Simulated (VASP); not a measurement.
# Be (Cmce) in VASP: single point with r2SCAN

Aim: the single point of Be with r2SCAN.

Program: VASP 6.6.1. These are calculated values, not measurements. Logs are shortened: lines on timing, memory, paths and dates and some standing lists are left out, and cuts for length are marked.

### Step 1. The crystal as given

It takes space group Cmce (No. 64, orthorhombic). Conventional cell: a = 2.510 Å, b = 7.964 Å, c = 3.322 Å, α = 90.00°, β = 90.00°, γ = 90.00°. Be (site symmetry m) has 3 Be at 1.64 to 1.67 Å as nearest neighbours.

The cell was built by a generator and needn't be a form met in nature.

### Step 2. Single point, r2SCAN

File POSCAR:

```
Be
1.0
    1.2552087572     -3.9817800455      0.0000000000
    1.2552087572      3.9817800455      0.0000000000
    0.0000000000      0.0000000000      3.3219422094
Be
4
Direct
    0.0980000000      0.9020000000      0.9100000000
    0.5980000000      0.4020000000      0.5900000000
    0.9020000000      0.0980000000      0.0900000000
    0.4020000000      0.5980000000      0.4100000000
```

File INCAR.step1:

```
PREC = Accurate
ENCUT = 520
ISMEAR = 0
SIGMA = 0.1
LREAL = False
LASPH = True
NELM = 100
NBANDS = 12
GGA = PE
ALGO = Normal
EDIFF = 1E-4
LWAVE = True
LCHARG = False
```

File INCAR.step2:

```
PREC = Accurate
ENCUT = 520
EDIFF = 1E-7
ISMEAR = 0
SIGMA = 0.1
LREAL = False
LASPH = True
NELM = 100
ALGO = Normal
ISIF = 2
LWAVE = False
LCHARG = False
METAGGA = R2SCAN
LMIXTAU = True
NBANDS = 12
ISTART = 1
```

File KPOINTS:

```
Automatic mesh
0
Gamma
  8 8 6
```

Potentials or basis: VASP PAW PBE potentials, release 64 (Be).

Launch:

```sh
$ cat potpaw_PBE.64/Be/POTCAR > POTCAR
$ cp INCAR.step1 INCAR
$ mpirun -np 1 vasp_std > vasp.out
$ cp INCAR.step2 INCAR
$ mpirun -np 1 vasp_std > vasp.out
```

OUTCAR:

```text
PREC = Accurate
   ENCUT = 520
   EDIFF = 1E-7
   ISMEAR = 0
   LREAL = False
   LASPH = True
   NELM = 100
   ISIF = 2
   METAGGA = R2SCAN
   ISTART = 1

 ion  position               nearest neighbor table
   1  0.098  0.902  0.910-   2 1.64   2 1.64   3 1.67
   2  0.598  0.402  0.590-   1 1.64   1 1.64   4 1.67
   3  0.902  0.098  0.090-   4 1.64   4 1.64   1 1.67
   4  0.402  0.598  0.410-   3 1.64   3 1.64   2 1.67

  LATTYP: Found a base centered orthorhombic cell.
 ALAT       =     2.5104175144
 B/A-ratio  =     3.1722054381
 C/A-ratio  =     1.3232628399

  Lattice vectors:

 A1 = (   1.2552087572,  -3.9817800455,   0.0000000000)
 A2 = (   1.2552087572,   3.9817800455,   0.0000000000)
 A3 = (   0.0000000000,   0.0000000000,   3.3219422094)

Analysis of symmetry for initial positions (statically):
=====================================================================
 Subroutine PRICEL returns:
 Original cell was already a primitive cell.

 Routine SETGRP: Setting up the symmetry group for a
 base centered orthorhombic supercell.

 Subroutine GETGRP returns: Found  8 space group operations
 (whereof  4 operations were pure point group operations)
 out of a pool of  8 trial point group operations.

The static configuration has the point symmetry C_2h.
 The point group associated with its full space group is D_2h.

Analysis of symmetry for dynamics (positions and initial velocities):
=====================================================================
 Subroutine PRICEL returns:
 Original cell was already a primitive cell.

 Routine SETGRP: Setting up the symmetry group for a
 base centered orthorhombic supercell.

 Subroutine GETGRP returns: Found  8 space group operations
 (whereof  4 operations were pure point group operations)
 out of a pool of  8 trial point group operations.

The dynamic configuration has the point symmetry C_2h.
 The point group associated with its full space group is D_2h.

 Subroutine INISYM returns: Found  8 space group operations
 (whereof  4 operations are pure point group operations),
 and found     1 'primitive' translations

----------------------------------------------------------------------------------------

                                     Primitive cell

  volume of cell :      33.2059

  direct lattice vectors                    reciprocal lattice vectors
     1.255208757 -3.981780045  0.000000000     0.398340114 -0.125571979  0.000000000
     1.255208757  3.981780045  0.000000000     0.398340114  0.125571979  0.000000000
     0.000000000  0.000000000  3.321942209     0.000000000  0.000000000  0.301028717

  length of vectors
     4.174939683  4.174939683  3.321942209     0.417663942  0.417663942  0.301028717

  position of ions in fractional coordinates (direct lattice)
     0.098000000  0.902000000  0.910000000
     0.598000000  0.402000000  0.590000000
     0.902000000  0.098000000  0.090000000
     0.402000000  0.598000000  0.410000000

  ion indices of the primitive-cell ions
   primitive index   ion index
                 1           1
                 2           2
                 3           3
                 4           4

----------------------------------------------------------------------------------------

 KPOINTS: Automatic mesh

Automatic generation of k-mesh.
 Grid dimensions read from file:
 generate k-points for:    8    8    6

 Generating k-lattice:

  Cartesian coordinates                     Fractional coordinates (reciprocal lattice)
     0.049792514 -0.015696497  0.000000000     0.125000000  0.000000000  0.000000000
     0.049792514  0.015696497  0.000000000     0.000000000  0.125000000  0.000000000
     0.000000000  0.000000000  0.050171453     0.000000000  0.000000000  0.166666667

  Length of vectors
     0.052207993  0.052207993  0.050171453

  Shift w.r.t. Gamma in fractional coordinates (k-lattice)
     0.000000000  0.000000000  0.000000000

 Subroutine IBZKPT returns following result:
 ===========================================

 Found     84 irreducible k-points:

 Following reciprocal coordinates:
            Coordinates               Weight
  0.000000  0.000000  0.000000      1.000000
  0.125000  0.000000  0.000000      4.000000
  0.250000  0.000000  0.000000      4.000000
  0.375000  0.000000  0.000000      4.000000
  0.500000  0.000000  0.000000      2.000000
  0.125000  0.125000  0.000000      2.000000
[... 16 lines left out ...]
  0.125000  0.000000  0.166667      8.000000
  0.250000  0.000000  0.166667      8.000000
 [... further k-points ...]
   k-points           NKPTS =     84   k-points in BZ     NKDIM =     84   number of bands    NBANDS=     12
   number of dos      NEDOS =    301   number of ions     NIONS =      4
   total plane-waves  NPLWV =  28672
   dimension x,y,z NGX =    32 NGY =   32 NGZ =   28
   dimension x,y,z NGXF=    64 NGYF=   64 NGZF=   56
   ions per type =               4
   NGX,Y,Z   is equivalent  to a cutoff of  12.74, 12.74, 14.01 a.u.
   NGXF,Y,Z  is equivalent  to a cutoff of  25.48, 25.48, 28.03 a.u.
 SYSTEM =  unknown system
   PREC   = accura    normal or accurate (medium, high low for compatibility)
   ISTART =      1    job   : 0-new  1-cont  2-samecut
   ICHARG =      0    charge: 1-file 2-atom 10-const
   ISPIN  =      1    spin polarized calculation?
   LNONCOLLINEAR =      F non collinear calculations
   LSORBIT =      F    spin-orbit coupling
   LASPH  =      T    aspherical Exc in radial PAW
   ENCUT  =  520.0 eV  38.22 Ry    6.18 a.u.   7.76  7.76  6.18*2*pi/ulx,y,z
   NELM   =    100;   NELMIN=  2; NELMDL=  0     # of ELM steps
   EDIFF  = 0.1E-06   stopping-criterion for ELM
   LREAL  =      F    real-space projection
   EDIFFG = 0.1E-05   stopping-criterion for IOM
   NSW    =      0    number of steps for IOM
   IBRION =     -1    ionic relax: 0-MD 1-quasi-New 2-CG
   NFREE  =      0    steps in history (QN), initial steepest desc. (CG)
   ISIF   =      2    stress and relaxation
   ISYM   =      2    0-nonsym 1-usesym 2-fastsym
   POTIM  = 0.5000    time-step for ionic-motion
   TEBEG  =    0.0;   TEEND  =   0.0 temperature during run
   PSTRESS=    0.0 pullay stress
   NELECT =       8.0000    total number of electrons
   NUPDOWN=      -1.0000    fix difference up-down
   EMIN   =  10.00;   EMAX   =-10.00  energy-range for DOS
   EFERMI =   0.00;   METHOD = LEGACY
   ISMEAR =     0;   SIGMA  =   0.10  broadening in eV -4-tet -1-fermi 0-gaus
   EFERMI_NEDOS =   21; number of points for ismear=-14 and -15
   IALGO  =     38    algorithm
   IMIX   =      4    mixing-type and parameters
     AMIX     =   0.40;   BMIX     =  1.00
     AMIX_MAG =   1.60;   BMIX_MAG =  1.00
  volume/ion in A,a.u.               =       8.30        56.02
  Fermi-wavevector in a.u.,A,eV,Ry     =   1.018669  1.925005 14.118581  1.037686
  Thomas-Fermi vector in A             =   2.152140
   LORBIT       =      0    0 simple, 1 ext, 2 COOP (PROOUT), +10 PAW based schemes
   METAGGA = R2SCAN    functional components
   LHFCALC =     F    Hartree Fock is set to
   AEXX    =    0.0000 exact exchange contribution
   IVDW    =     0    specifies the selected vdW correction
   LEPSILON=     F    determine dielectric tensor
   LRPA    =     F    only Hartree local field effects (RPA)
 non-spin polarized calculation
 Gauss-broadening in eV      SIGMA  =   0.10
  energy-cutoff  :      520.00
  volume of cell :       33.21
 maximum number of plane-waves:       918
   NGX = 15   NGY = 15   NGZ = 13

 number of electron       8.0000000 magnetization

 Free energy of the ion-electron system (eV)
  ---------------------------------------------------
  ext. energy  EPLUGINS =         0.00000000
  ---------------------------------------------------
  free energy    TOTEN  =        -7.80736352 eV

  energy without entropy =       -7.79832164  energy(sigma->0) =       -7.80284258

 E-fermi :   5.8978     XC(G=0): -10.9225

 val. band max:        5.8314925496   @ k =  -0.3750   0.3750   0.1667
 cond. band min:       5.8992748042   @ k =   0.3750   0.1250   0.3333
 fundamental gap:      0.0677822546
 Fermi energy:         5.8977696928

 k-point     1 :       0.0000    0.0000    0.0000
  band No.  band energies     occupation
      1      -5.4632      2.00000
      2       0.9710      2.00000
      3       3.7690      2.00000
      4       5.1634      2.00000
      5       7.1358      0.00000
      6      10.8337      0.00000
      7      11.7528      0.00000
      8      13.4621      0.00000
      9      14.2987      0.00000
     10      15.7398      0.00000
     11      16.0298      0.00000
     12      21.6911      0.00000

 k-point     2 :       0.1250    0.0000    0.0000
  band No.  band energies     occupation
      1      -5.1584      2.00000
      2       1.1632      2.00000
      3       4.0354      2.00000
      4       5.6607      1.99920
      5       6.7022      0.00000
      6       9.6515      0.00000
      7      11.6860      0.00000
      8      11.6970      0.00000
      9      14.2039      0.00000
     10      16.5806      0.00000
     11      16.7998      0.00000
     12      22.5846      0.00000

 k-point     3 :       0.2500    0.0000    0.0000
  band No.  band energies     occupation
      1      -4.2462      2.00000
      2       1.7493      2.00000
      3       4.6767      2.00000
      4       4.8608      2.00000
      5       7.0686      0.00000
      6       8.5927      0.00000
      7       9.0308      0.00000
      8      11.6718      0.00000
      9      14.5395      0.00000
     10      15.7028      0.00000
     11      17.8027      0.00000
     12      21.2930      0.00000
[... 286 lines left out ...]
 k-point    23 :       0.1250    0.0000    0.1667
  band No.  band energies     occupation
      1      -4.8709      2.00000
      2       1.5237      2.00000
      3       2.0907      2.00000
      4       5.3053      2.00000
      5       8.8772      0.00000
      6       9.8779      0.00000
      7      10.5175      0.00000
      8      12.0636      0.00000
      9      12.6210      0.00000
     10      16.8604      0.00000
     11      19.0798      0.00000
     12      21.4152      0.00000

 k-point    24 :       0.2500    0.0000    0.1667
  band No.  band energies     occupation
      1      -3.9693      2.00000
      2       2.0733      2.00000
      3       2.5780      2.00000
      4       5.9063      0.90374
      5       6.7993      0.00000
      6       8.3557      0.00000
      7      10.8971      0.00000
      8      11.1494      0.00000
      9      13.2482      0.00000
     10      14.4966      0.00000
     11      18.8190      0.00000
     12      21.7024      0.00000

 [... further k-points ...]

------------------------ aborting loop because EDIFF is reached ----------------------------------------

  FORCE on cell =-STRESS in cart. coord.  units (eV):
  Direction    XX          YY          ZZ          XY          YZ          ZX
  --------------------------------------------------------------------------------------
  -------------------------------------------------------------------------------------
  Total       12.0017880     10.1850660     14.8751849      0.0000000      0.0000000      0.0000000
  in kB      579.0835620    491.4271355    717.7243171      0.0000000      0.0000000      0.0000000
  external PRESSURE =     596.0783382 kB  Pullay stress =       0.0000000 kB

 VOLUME and BASIS-vectors are now :
 -----------------------------------------------------------------------------
  energy-cutoff  :      520.00
  volume of cell :       33.21
      direct lattice vectors                 reciprocal lattice vectors
     1.255208757 -3.981780045  0.000000000     0.398340114 -0.125571979  0.000000000
     1.255208757  3.981780045  0.000000000     0.398340114  0.125571979  0.000000000
     0.000000000  0.000000000  3.321942209     0.000000000  0.000000000  0.301028717

 POSITION                                       TOTAL-FORCE (eV/Angst)
 -----------------------------------------------------------------------------------
      1.25521      3.20135      3.02297         0.000000     -5.246623      6.343979
      1.25521     -0.78043      1.95995         0.000000     -5.246623     -6.343979
      1.25521     -3.20135      0.29897         0.000000      5.246623     -6.343979
      1.25521      0.78043      1.36200         0.000000      5.246623      6.343979
 -----------------------------------------------------------------------------------
    total drift:                               -0.000000     -0.000000     -0.000000

  FREE ENERGIE OF THE ION-ELECTRON SYSTEM (eV)
  ---------------------------------------------------
  free  energy   TOTEN  =        -7.8073635181 eV

  energy  without entropy=       -7.7983216363  energy(sigma->0) =       -7.80284258
```

Run time: 54 s. Hardware: 1 thread of Intel Xeon 6975P-C (Granite Rapids), shared host; peak memory 0.17 GiB.

Results:

```yaml
Free_energy: -7.8074 eV
Pressure: 59.6 GPa
Largest_force: 8.232 eV/Å
Band_gap_on_the_k_mesh: none (metal or under the smearing width)
```

Forces on the atoms (eV/Å):
```
Be   0.000 -5.247  6.344
Be   0.000 -5.247 -6.344
Be   0.000  5.247 -6.344
Be   0.000  5.247  6.344
```

Levels at points of the mesh, in eV from the Fermi level:
```tsv
k point	band 1	band 2	band 3	band 4	band 5	band 6	band 7	band 8
(0.00, 0.00, 0.00)	-11.36	-4.93	-2.13	-0.73	1.24	4.94	5.86	7.56
(0.50, 0.00, 0.00)	-6.56	-6.56	-1.71	-1.71	2.19	2.19	4.39	4.39
(0.50, 0.50, 0.00)	-10.42	-8.00	-1.00	1.18	1.81	4.28	5.11	6.25
(0.00, 0.00, 0.50)	-8.72	-8.72	-1.81	-1.81	1.50	1.50	7.27	7.27
(0.50, 0.00, 0.50)	-5.66	-5.66	-1.60	-1.60	-0.43	-0.43	3.69	3.69
(0.50, 0.50, 0.50)	-7.84	-7.84	-5.06	-5.06	6.86	6.86	6.98	6.98
```

Caveat: the pressure on the cell as given is tens of GPa; the PAW data sets were made with another functional, which shifts forces and pressure a little.
